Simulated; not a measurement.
Notes on Mg3Sb2

```yaml
crystal:
  lattice:
    - [6.69002, 3.83572, -0.02384]
    - [-2.26664, 3.89918, 0.00105]
    - [-0.01968, -0.00944, 7.07494]
  atoms:
    - { symbol: Mg, position: [0.16266, 0.46455, 0.62769] }
    - { symbol: Mg, position: [0.66489, 0.00359, 0.63144] }
    - { symbol: Mg, position: [0.33217, 0.98723, 0.35199] }
    - { symbol: Mg, position: [0.83657, 0.52032, 0.36708] }
    - { symbol: Sb, position: [0.18347, 0.48643, 0.23696] }
    - { symbol: Sb, position: [0.65644, 0.97526, 0.23608] }
    - { symbol: Sb, position: [0.34332, 0.99636, 0.76462] }
    - { symbol: Sb, position: [0.84050, 0.48970, 0.76984] }
    - { symbol: Mg, position: [0.00149, 0.00085, 0.99433] }
    - { symbol: Mg, position: [0.49636, 0.48847, 0.98722] }
```

Method: r2SCAN, no spin polarisation; PAW, plane waves to 500 eV, 3×4×3 (shifted by 0, 0, 0.5 steps) mesh, fermi-dirac occupations (width 0.1272 eV), atoms fixed.

(1) What is the band gap?

(2) Which atom feels the largest force, and which way?

(3) Describe some of the short contacts.

(4) Is it stable against the elements?

(5) Is the cell too large or too small?

Origin: a known structure type with other elements, at an estimated volume, so it need not be a known compound. Caveats: an odd or shifted mesh can miss the band edges, so this level's true gap may be smaller; no spin-orbit coupling, which can shift this gap by tenths of an eV.

Run time, from a saved density: 93 s on 1 thread of Arm Neoverse V2, on a shared host, peak memory 0.95 GiB. The time holds forces, stress, DOS, ELF.

Results:

(1) The gap on the k mesh is 1.30 eV; the mesh may miss the band edges, so the true gap of this level can be smaller.

(2) The largest is on Sb6: 1.41 eV/Å, components (0.38, 1.13, -0.75). It makes 139° with the line to a nearest neighbour, Mg3 at 2.64 Å, pointing away from it.

(3) Mg–Sb at 2.64 Å: least valence density 0.23 e/Å³ and ELF 0.09 there, a closed-shell (ionic or weak) contact. Mg–Mg at 3.12 Å: least valence density 0.11 e/Å³ and ELF 0.25 there. Both are smooth PAW fields, read partly inside the augmentation spheres.

(4) -0.44 eV an atom against the elements' usual phases (free molecules for gases, crystals otherwise, with no correction for O₂ or N₂), so it is bound against them; other compounds may still compete. Relaxing would lower it.

(5) The pressure is 4.3 GPa (compression positive), so with the atoms held at these fractions the cell would first expand; the forces are large, so a full relaxation may end otherwise. The principal stresses 3.0, 4.4, 5.5 GPa differ, so its shape would change too.
